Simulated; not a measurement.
Computed with DFT PBE, scalar-relativistic, plane waves, PAW. All cells share a 420 eV cutoff and Γ-centred k meshes spaced about 0.3 Å⁻¹ or finer (0.25 for metals, 2π included). Collinear spin in cells that started with moments and kept them past the coarse steps, no spin elsewhere.

Temperature and zero-point effects are left out. All come from trial cells, and lower structures may exist.

Question: These unrelaxed guesses for Cs3Sc2 are each relaxed within their symmetry. Order them by the energy at which they end, lowest first.
A.

```
Cs Sc
1.0
     4.48492    0.00000    0.00000
     0.00000    4.48492    0.00000
     0.00000    0.00000   11.58760
Cs Sc
3 2
Cartesian
  2.2425 2.2425 5.7938
  0.0000 0.0000 7.9762
  0.0000 0.0000 3.6114
  2.2425 2.2425 0.0000
  0.0000 0.0000 0.0000
```

B.

```
Cs Sc
1.0
     3.05337    1.76286    6.47730
    -3.05337    1.76286    6.47730
     0.00000   -3.52572    6.47730
Cs Sc
3 2
Cartesian
  0.0000 0.0000 7.8699
  0.0000 0.0000 11.5620
  0.0000 0.0000 0.0000
  0.0000 0.0000 15.5708
  0.0000 0.0000 3.8611
```

Answer: A (ends in P4/mmm, 0 meV/atom), B (ends in R-3m, 163 meV/atom). Even the lowest end lies +0.53 eV/atom against the elements.

Another magnetic order may lie lower. The P4/mmm cell has imaginary phonons, to 61i cm⁻¹ on its k mesh, which in a cell without a gap can be an artefact. Without a clear test, and held by symmetry: R-3m. Some types were kept out of the candidates beforehand, so the set may lack a known form.

Timing: 4 of the runs behind this (PBE cell relaxation; inputs of 5 atoms) needed 15 s to 2.2 min of wall time each, on one thread of AMD EPYC 9R45 (Zen 5). Launch command: `dft run input.yaml --threads 1 --pin off --max-ram 2560MiB --backend cpu --events-out ev --progress --plain --runs-dir out`. The hosts were shared, and the program was a development build.
